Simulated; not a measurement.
## A series in volume per atom on CdO

Results calculated with an electronic-structure code, not measured. Periodic Kohn-Sham DFT of a crystal at fixed atoms; pressure and stress are positive in compression; the energy is the free energy less that of spherical unpolarised free atoms; site moments are those in the method's own spheres, positive along +z.

Cell of the first row (space group Pm-3m, No. 221):
```
CdO
1.0
      2.8929     0.0000     0.0000
      0.0000     2.8929     0.0000
      0.0000     0.0000     2.8929
Cd O
1 1
Direct
  0.00000 0.00000 0.00000
  0.50000 0.50000 0.50000
```

Settings of every row: method frozen-core PAW; functional PBE; relativity scalar; k mesh 13x13x13; filling fermi-dirac; smearing width 0.03 eV; wave cutoff 420 eV; paw set soft_2.

Atom start moment: 0 on all atoms.

Limits: the cell comes from a prototype or a list of computed structures and needn't be the stable phase.

```csv
row,volume per atom (Å³),pressure (GPa)
1,12.105,5.792
2,12.357,2.719
3,12.61,-0.011
4,12.862,-2.437
5,13.114,?
```

Question: what pressure should row 5 give?

Worked fit of pressure. Take u = (V_r/V)^(2/3) − 1 with V_r = 12.483 Å³ an atom, which is twice the finite (Eulerian) strain; such expansions in the strain, on which the Birch-Murnaghan equation of state is built, carry the rest volume and the bulk modulus. The shown rows have u = 0.02071, 0.00679, -0.00673, -0.01974. Least squares give pressure = 1.3187 + 202.725 × u + 636.58 × u² GPa; a straight line predicts inner rows, each left out in turn, worse (root mean square 0.17 against 0.013 GPa). The rows lie off it by 0.002, -0.006, 0.006, -0.002 (root mean square 0.0045 GPa). The pressure vanishes at u = -0.0066, or V = 12.61 Å³ an atom, and there the bulk modulus at fixed shape and fractions is B = −V dP/dV = (2/3)(1 + u) dP/du = 129 GPa. The withheld row has u = -0.03234, so the fit gives 1.3187 + 202.725 × (-0.03234) + 636.58 × (-0.03234)² = -4.572 GPa.

The calculation gave -4.591 GPa. The fit lies 0.019 GPa (0.18 % of the column's range) above it; its largest miss of a shown row is 0.006 GPa. This row lies beyond the range of the fit.

Run times: 5 timed runs behind this (inputs of 2 atoms) needed 2.5 to 10 s of wall time each (median 2.9 s), on one thread of Arm Neoverse V2. Launch command: `dft run input.yaml --threads 1 --pin off --max-ram 2048MiB --backend cpu --events-out ev --progress --plain --runs-dir out`. The hosts were shared, so the times are rough. The program was a development build.
